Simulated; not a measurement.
## Trial structures of TmCl: starts and ends

These are results of DFT PBE, scalar-relativistic, plane waves, PAW, and for the lanthanide a 4f-in-core norm-conserving potential, not measurements. Settings: cutoff 690 eV, Γ-centred meshes spaced at most about 0.3 Å⁻¹, and about 0.25 Å⁻¹ or finer for metals (2π included), Gaussian smearing. No spin polarisation in the final relaxations.

Each guess was relaxed in cell and atoms at zero pressure, within the symmetry of its start. Temperature and zero-point effects are left out. Coordination counts Cl atoms around Tm (those within 1.25 times the shortest such distance or 1.15 times the sum of covalent radii, 1.27 where that leaves under three).

```csv
guess,made from,start group,V start (Å³/atom),end group,V end (Å³/atom),coordination at the end,gap on mesh (eV),E over the lowest end (meV/atom)
1,random cell,P6/mmm,32.1,?,?,?,?,?
2,PbS type,Fm-3m,25.1,Fm-3m (rock salt),20.7,Tm 6,0,364
3,ScCu type,Pm-3m,29.1,Pm-3m (caesium chloride),20.5,Tm 8,0,449
4,VP type,P6_3/mmc,21.3,P6_3/mmc,21.8,Tm 6,0,0
```

Guess 1 as it starts:

```
CELL_PARAMETERS angstrom
3.69586 0.00000 0.00000
-1.84793 3.20071 0.00000
0.00000 0.00000 5.43536
ATOMIC_POSITIONS crystal
Tm 0.00000 0.00000 0.50000
Cl 0.00000 0.00000 0.00000
```

Problem. Predict the end of this guess and its energy over the lowest end.

Solution. It ends in space group P6/mmm (No. 191), with a = 3.668 Å, c = 5.148 Å, 30.0 Å³/atom and no gap. It lies 74 meV/atom over the lowest end, above guess 4 and below guess 2. Counting Cl atoms around Tm, this end has Tm 2 and the lowest (guess 4) has Tm 6.

```cif
data_structure
_symmetry_space_group_name_H-M 'P 1'
_symmetry_Int_Tables_number 1
_cell_length_a 3.6677
_cell_length_b 3.6677
_cell_length_c 5.1485
_cell_angle_alpha 90.000
_cell_angle_beta 90.000
_cell_angle_gamma 120.000
_cell_volume 59.98
loop_
_atom_site_label
_atom_site_type_symbol
_atom_site_fract_x
_atom_site_fract_y
_atom_site_fract_z
_atom_site_occupancy
Tm1 Tm 0.00000 0.00000 0.50000 1
Cl1 Cl 0.00000 0.00000 0.00000 1
```

Formation energies are uncorrected and refer to the elements' standard structures at the same level (Cl₂ as a molecule).

Problem. Is the lowest end bound against the elements?

Solution. Yes: its formation energy is −1.22 eV/atom. A negative formation energy is needed for stability but isn't enough: competing phases decide.

Cells relaxed within their symmetry can be saddle points. A lower structure may well exist outside this small set. Some structure types and database cells were kept out of the candidates from the start, so a known form may be missing.

The lanthanide is trivalent by construction, without f bands, f moments or other valences. The reference runs of the other elements, and any phases without the lanthanide, used 420 eV, which shifts energies against them by under 10 meV/atom. The lanthanide's reference is the lowest of its hcp, dhcp and fcc cells.

Time and hardware: 4 of the runs behind this (PBE cell relaxation; inputs of 2 to 4 atoms) took 74 s to 3.5 min of wall time each, on one thread of Intel Xeon at 2.5 GHz (Skylake/Cascade Lake). Launch command: `dft run input.yaml --threads 1 --pin off --max-ram 2560MiB --backend cpu --events-out ev --progress --plain --runs-dir out`. The hosts were shared with other jobs. The program was a development build.
